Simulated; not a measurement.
**YTl: rattling a relaxed structure**

It was reached by relaxing an invented guess, and it needn't be the stable form of this composition.

The calculation used DFT PBE, scalar-relativistic, plane waves, PAW. Plane waves to 420 eV, a k mesh through Γ of 4×8×6 on the computed 8-atom cell and Gaussian smearing (0.10 eV); no spin polarisation.

The cell below (8 atoms, space group Pnma (No. 62)) is relaxed within its symmetry.

```yaml
crystal:
  lattice:
    - [8.36944, 0.00000, 0.00000]
    - [0.00000, 4.45014, 0.00000]
    - [0.00000, 0.00000, 6.19247]
  atoms:
    - { symbol: Y, position: [0.82520, 0.75000, 0.86890] }
    - { symbol: Y, position: [0.17480, 0.25000, 0.13110] }
    - { symbol: Y, position: [0.67480, 0.25000, 0.36890] }
    - { symbol: Y, position: [0.32520, 0.75000, 0.63110] }
    - { symbol: Tl, position: [0.94746, 0.75000, 0.34685] }
    - { symbol: Tl, position: [0.05254, 0.25000, 0.65315] }
    - { symbol: Tl, position: [0.44746, 0.75000, 0.15315] }
    - { symbol: Tl, position: [0.55254, 0.25000, 0.84685] }
```

For the test it was strained at random (σ = 1.5 % a component), the atoms were moved at random (σ = 0.10 Å), and all was relaxed again on a coarse 6×4×4 mesh (in the run’s order of axes) with 0.20 eV smearing, with no symmetry imposed.

These runs have no spin–orbit coupling, which can matter for Tl.

Question: Does it come back?

Answer: It returns, within 1 meV/atom of the unmoved cell on that mesh and with the same symmetry when read at 0.1 Å. No instability shows in this cell; modes of other wave vectors, which need another repeat, aren't tested.

Wall times with 8 atoms in the input, where recorded: PBE single point, 14 s; PBE cell relaxation (2 runs), 2.6 to 2.9 min each. They ran on one thread of Intel Xeon Platinum 8488C (Sapphire Rapids). Launch command: `dft run input.yaml --threads 1 --pin off --max-ram 2560MiB --backend cpu --events-out ev --progress --plain --runs-dir out`. This isn't a like-for-like benchmark. The hosts were shared with other jobs. The program was a development build.
